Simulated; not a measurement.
Several occupations of a fcc lattice at one composition, 10 Pt, 10 Os. Sites, in fractions of the cell -5.866 3.911 1.955; 5.866 3.911 -1.955; -1.955 -3.911 -5.866 Å:

| cell | sites |
| --- | --- |
| all | Os (0.05 0.35 0.90), Os (0.80 0.60 0.40), Pt (0.30 0.10 0.40), Pt (0.55 0.85 0.90) |
| 1 | Os (0.10 0.70 0.80), Os (0.35 0.45 0.30), Os (0.45 0.15 0.10), Os (0.65 0.55 0.70), Os (0.70 0.90 0.60), Os (0.75 0.25 0.50), Os (0.90 0.30 0.20), Os (0.95 0.65 0.10), Pt (0.00 0.00 0.00), Pt (0.15 0.05 0.70), Pt (0.20 0.40 0.60), Pt (0.25 0.75 0.50), Pt (0.40 0.80 0.20), Pt (0.50 0.50 0.00), Pt (0.60 0.20 0.80), Pt (0.85 0.95 0.30) |
| 2 | Os (0.00 0.00 0.00), Os (0.15 0.05 0.70), Os (0.20 0.40 0.60), Os (0.25 0.75 0.50), Os (0.40 0.80 0.20), Os (0.50 0.50 0.00), Os (0.60 0.20 0.80), Os (0.65 0.55 0.70), Pt (0.10 0.70 0.80), Pt (0.35 0.45 0.30), Pt (0.45 0.15 0.10), Pt (0.70 0.90 0.60), Pt (0.75 0.25 0.50), Pt (0.85 0.95 0.30), Pt (0.90 0.30 0.20), Pt (0.95 0.65 0.10) |
| 3 | Os (0.15 0.05 0.70), Os (0.20 0.40 0.60), Os (0.25 0.75 0.50), Os (0.35 0.45 0.30), Os (0.50 0.50 0.00), Os (0.85 0.95 0.30), Os (0.90 0.30 0.20), Os (0.95 0.65 0.10), Pt (0.00 0.00 0.00), Pt (0.10 0.70 0.80), Pt (0.40 0.80 0.20), Pt (0.45 0.15 0.10), Pt (0.60 0.20 0.80), Pt (0.65 0.55 0.70), Pt (0.70 0.90 0.60), Pt (0.75 0.25 0.50) |

Each was relaxed without symmetry on coarser meshes and computed once more. The calculation used DFT PBE, scalar-relativistic, plane waves, PAW.

Settings: cutoff 420 eV, Γ-centred mesh 6×6×6 on the computed 20-atom cell, Gaussian smearing of 0.10 eV; no spin polarisation.

Warren–Cowley parameters of the first shell of the sublattice with most elements (negative: unlike neighbours preferred):
```tsv
cell	Os-Pt
1	0.00
2	-0.17
3	0.07
```

Problem. Which occupation is lowest in energy, and by how much?

Solution. Cells 3, 1 are lowest, within 8 meV/atom of each other and so too close to rank here.
| cell | E − E(lowest) (meV/atom) | V (Å³/atom) |
| --- | --- | --- |
| 3 | 0.0 | 14.95 |
| 1 | 4.2 | 14.95 |
| 2 | 23.1 | 14.92 |

The final mesh leaves forces up to 0.21 eV/Å and stresses up to 1.8 GPa: the relaxation ran on a coarser mesh, so the cell's shape, its bonds and its energy belong partly to that mesh.

Spin–orbit coupling is left out, which can shift energies with elements as heavy as these.

Cost: 6 runs of about 84 core-minutes in all (earlier runs that led there not counted), on Arm Neoverse V1 (shared hosts).